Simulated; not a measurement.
# What DFT gives for LuSb

```
Sb Lu
1.0
     0.00000    2.94391    2.94391
     2.94391    0.00000    2.94391
     2.94391    2.94391    0.00000
Sb Lu
1 1
Direct
  0.00000 0.00000 0.00000
  0.50000 0.50000 0.50000
```

The numbers come from plane-wave PAW DFT: PBE, no spin polarisation, 420 eV, 10×10×10 Γ-centred k points, gaussian occupations (width 0.1437 eV). Nothing was relaxed.

Problem. What is the formation energy?

Solution. -0.94 eV an atom against the elements' usual phases (free molecules for gases, crystals otherwise, with no correction for O₂ or N₂), so it is bound against them; other compounds may still compete. Relaxing would lower it.

Problem. What happens at the Fermi level?

Solution. It is a metal, with about 0.27 states/eV a cell as the mean within 0.25 eV of the Fermi level, mostly Lu d (58 %) and Sb p (38 %).

Problem. What does the stress say?

Solution. The pressure is 7.7 GPa (compression positive), so with the atoms held at these fractions the cell would first expand.

Problem. How is the charge shared?

Solution. Bader charges in e: Lu +1.52, Sb -1.52. In the mean Lu gives up most and Sb takes most.

Problem. What do density and ELF say about some of the short contacts?

Solution. Sb–Lu at 2.94 Å: least valence density 0.26 e/Å³ and ELF 0.32 there. These are pseudo-fields; inside the PAW spheres they differ from the all-electron ones.

Problem. Are the atoms at rest?

Solution. The forces vanish by the symmetry of the sites.

Origin: a known structure type with other elements, at an estimated volume, so it need not be a known compound.

Timing: the run behind this (2 atoms in its input) took 15 s on one thread (processor not recorded). The program was a development build.
